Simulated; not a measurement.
## Formation energy of ThCr2Si2-type LaPt₂Si₂

Computed with an electronic-structure code (plane waves, PAW, 500 eV cutoff): r²SCAN, scalar-relativistic, no spin polarisation, Γ-centred 10×10×10 mesh, 0.05 eV Gaussian smearing; PAW files: the program's generated set soft_2.

The start was a prototype's sites filled with these elements; the Crystallography Open Database holds the compound in this structure.

The structure is tetragonal, space group I4/mmm (No. 139). The conventional cell has a = 4.294 Å, b = 4.294 Å, c = 9.963 Å, α = 90.00°, β = 90.00°, γ = 90.00°. Around La (site symmetry 4/mmm) lie 10 Si at 3.28 to 3.74 Å and 8 Pt at 3.29 Å. Pt (site symmetry -4m2) has 4 Si at 2.49 Å as nearest neighbours. Si (site symmetry 4mm) is surrounded by 1 Si at 2.48 Å and 4 Pt at 2.49 Å. (Shells end 15 % past the nearest neighbour.)

The elements were computed in their standard states with the same datasets, cutoff and functional. Absolute energies hang on the potentials; compare differences alone.

Energy of the relaxed cell (5 atoms, smearing extrapolated to zero): -32621.821 eV. Elements, in eV/atom: La -6264.678, Pt -12536.783, Si -639.067.

What is the formation energy?

[-32621.821 − (1 × -6264.678 + 2 × -12536.783 + 2 × -639.067)] / 5 = -1.09 eV/atom, or -105 kJ per mole of atoms.

The value is for 0 K, without zero-point energy. A negative value shows stability against the elements alone, not against other compounds or structures.

With 55 valence electrons in the calculation's cell and no magnetic order, the bands, two electrons each, can't all be full or empty: band theory demands a metal. (Only strong correlation, outside this picture, could make a Mott insulator of it.)

No spin–orbit coupling, a notable omission for heavy elements. Spin polarisation wasn't tried.

The r2SCAN single point behind this (5 atoms in its input) took 40 s of wall time on 4 threads of Intel Xeon Platinum 8488C (Sapphire Rapids), with a peak memory of 1.4 GiB. Launch command: `dft run input.yaml --threads 4 --pin off --max-ram 8192MiB --backend cpu --events-out ev --progress --plain --runs-dir out`. The host was shared, so the time is rough. The program was a development build.
